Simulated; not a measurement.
**F started at a second open point in cubic perovskite SrTiO3, 41 atoms, charge 0**

All numbers come from an electronic-structure code (PAW, plane waves, no spin–orbit coupling) at the single k point (¼, ¼, ¼) without its symmetry partners. The atoms were relaxed with PBEsol in a fixed cell; other functionals are single points on those atoms unless said otherwise. The valence top and gap of the host come from its small cell on a dense mesh, with the band extrema sought between the mesh points, lined up by the mean potential, PBEsol gap 1.85 eV, r²SCAN gap 2.29 eV.

Cell: a = 7.783 Å, b = 7.783 Å, c = 7.783 Å, α = 90.00°, β = 90.00°, γ = 90.00°.

Nearest atoms after relaxation, from the placed atom (for vacancies from the middle of the vacant sites): Ti at 1.97 Å, O at 2.14 Å, O at 2.14 Å, Sr at 2.29 Å, Sr at 2.30 Å, O at 2.58 Å, O at 2.58 Å, O at 2.73 Å.

Chemical potentials μ are those of reference phases of the elements at zero temperature by the same functional (the usual solids, diamond for C, grey Sn, and the molecules H2, N2, O2, F2, Cl2, Br2 and S8).

| functional | E(defect) − E(host) − Σ nμ + q·E_VBM (eV) | monopole (eV) | alignment (eV) | formation energy at E_F = VBM (eV) | moment (μB) | wall time, shared host |
| --- | --- | --- | --- | --- | --- | --- |
| PBEsol | 0.64 | 0.00 | 0.00 | 0.64 | 1.0 | 100 s on 7 threads of Neoverse-V2 (relaxation) |

**Question.** Estimate the formation energy and moment that r²SCAN gives on these atoms.

**Answer.** 0.90 eV at E_F = VBM, moment 1.0 μB.

r²SCAN one-electron levels near the gap (the ten most localised at most), from the host's valence top:

| level (eV) | spin | filling | atoms sharing it | element of the atom with most weight |
| --- | --- | --- | --- | --- |
| -0.27 | up | 1.00 | 22.4 | spread |
| -0.19 | up | 1.00 | 21.0 | spread |
| -0.18 | up | 1.00 | 16.7 | spread |
| -0.15 | down | 1.00 | 20.6 | spread |
| -0.15 | down | 1.00 | 20.9 | spread |
| -0.10 | up | 1.00 | 22.4 | spread |
| -0.02 | down | 1.00 | 6.8 | O |
| 0.01 | down | 1.00 | 10.7 | O |
| 0.27 | up | 1.00 | 7.7 | O |
| 1.25 | down | 0.00 | 6.0 | O |

All elements are taken at their own reference at once; growth conditions shift these energies, within the limits that competing phases set.

The ideal cubic host may itself distort, and that gain is in these energies.

One k point and a cell of this size can leave errors of several tenths of an eV in such numbers.
